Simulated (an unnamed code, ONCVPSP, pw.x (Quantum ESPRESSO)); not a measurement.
## Equation-of-state test of one ONCV potential (Li)

| Item | Value |
| --- | --- |
| Element | lithium |
| Generator | ONCVPSP 4.0.1 |
| Type | optimised norm-conserving Vanderbilt (ONCV) |
| Functional | PBEsol |
| Relativity | scalar-relativistic |
| Frozen core | [He] |
| Valence charge | 1 |
| Reference configuration | 2s1 |
| Partial waves | 2s: rc 3.30 bohr, ncon 4, nbas 7, qcut 1.9 1/bohr, 1 projector; p scattering state at 0.14 Ha: rc 3.24 bohr, ncon 4, nbas 7, qcut 2.9 1/bohr, 2 projectors, debl 2.7 Ha |
| Local potential | polynomial inside 1.70 bohr (lpopt 4, dvloc0 0 Ha) |
| Core correction | polynomial model core, fcfact 0.2 |

In the p channel the program set the typed energies aside and used 0.050, 2.750 Ha.

Atomic tests: cutoffs needed: 1.4 Ha and 5.0 Ha (the cutoffs (Ha) at which the residual kinetic energy of the hardest occupied pseudo-wave falls to 1 and 0.1 mHa per electron) The cutoffs count occupied waves only; projector 2 of the p channel, the hardest unoccupied one, needs 17 Ha at the loose tolerance.; ghost test: no bound ghost flagged; no localised positive-energy state flagged; largest excitation error: -8.4 meV (all-electron minus pseudo) for 2s0 2p1, out of 2 test configurations.

Crystal test: fcc Li in pw.x 7.5, no spin, 13³ k-points, Fermi–Dirac smearing 0.01 Ry, cutoffs 50/200 Ry. The reference is all-electron LAPW (unnamed code) with the same functional, mesh and smearing; V0 and B0 come from Birch–Murnaghan fits to the pressures at five volumes. Errors are pseudo minus all-electron; Δ is the rms difference of the E(V) curves that follow from these fits, minima aligned, over ±6 % about the mean V0. Mesh and smearing are coarse, so the numbers serve the comparison and aren't converged zero-temperature values; the lattice is a test structure that the element need not adopt.

```csv
V (Å³/atom),P all-electron (GPa),P pseudo (GPa)
19.310,0.70,-0.02
19.818,0.30,-0.37
20.326,-0.05,-0.68
20.834,-0.37,-0.95
21.342,-0.65,-1.20
```

All-electron: a0 = 4.327 Å (V0 = 20.25 Å³/atom), B0 = 13.5 GPa.

Pseudopotential: mean pressure error (GPa): -0.63. The pressure does not cross zero within the volumes sampled, so no fit is given. The largest radius (3.30 bohr) exceeds half the bond length (2.89 bohr), so the spheres overlap, which is one possible source of error among others. This is a poor potential for the solid.

**Question.** At the middle volume, how do free energy and pressure move when the wave cutoff is lowered (ecutrho kept at four times it)?

**Answer.**

| cutoff (Ry) | shift of F (meV/atom) | shift of P (GPa) |
| --- | --- | --- |
| 22 | +0.5 | -0.00 |
| 30 | +0.1 | -0.00 |
| 40 | +0.0 | +0.00 |

The run at the middle volume (84 k-points, 4 iterations) took about 3.3 s on one core of a shared host (Intel(R) Xeon(R) Gold 6455B, 64 threads, 503 GiB, load 20).
